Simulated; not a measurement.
**Guessed and relaxed cells of TiRu**

The guess for TiRu was made by a generator: close-packed layers stacked AB (P-6m2, No. 187) (elements of the layers in order: Ru Ti). Its size is a rough estimate.

POSCAR.start

```
Ti Ru
1.0
     2.83314    0.00000    0.00000
    -1.41657    2.45357    0.00000
     0.00000    0.00000    4.48983
Ti Ru
1 1
Direct
  0.33333 0.66667 0.50000
  0.00000 0.00000 0.00000
```

Theory: DFT PBE, scalar-relativistic, plane waves, PAW. Cutoff 420 eV, Gaussian smearing, Γ-centred meshes. Cell and atoms relax first on a coarse mesh and then on a finer one. In between, the cell is made exact in the group found at 0.06 Å. In metals the finer mesh still leaves noise of several meV/atom or more. The steps can't lower the symmetry of their start. No spin polarisation in the relaxation; trial moments died out in a coarse test.

POSCAR.end

```
Ti Ru
1.0
     2.94719    0.00000    0.00000
    -1.47359    2.55234    0.00000
     0.00000    0.00000    4.02531
Ti Ru
1 1
Direct
  0.33333 0.66667 0.50000
  0.00000 0.00000 0.00000
```

The symmetry stays P-6m2 (No. 187). The volume per atom shrinks by 3.0 %, from 15.6 to 15.1 Å³. The shortest distance goes from 2.78 Å (Ti–Ru) to 2.64 Å (Ti–Ru). The ratio c/a of the conventional cell changes by a factor of 0.86. The energy falls by about 0.11 eV/atom (the start's value is from the coarse mesh).

| Quantity | Value |
| --- | --- |
| Volume per atom | 15.14 Å³ |
| Density | 8.17 g/cm³ |
| Energy over the elements | −0.25 eV/atom |
| Gap on the 24×24×14 mesh of the 2-atom cell | 0 eV (a metal) |

Formation energies are uncorrected and refer to the elements' standard structures at the same level. A negative formation energy is needed for stability but isn't enough: competing phases decide.

The last run used Gaussian smearing of 0.10 eV. A structure relaxed within its symmetry needn't be a true minimum. In all, the 3 runs took 5.5 min on 1 thread of Intel(R) Xeon(R) Processor @ 2.50GHz (Skylake/Cascade Lake), with other jobs on the host.
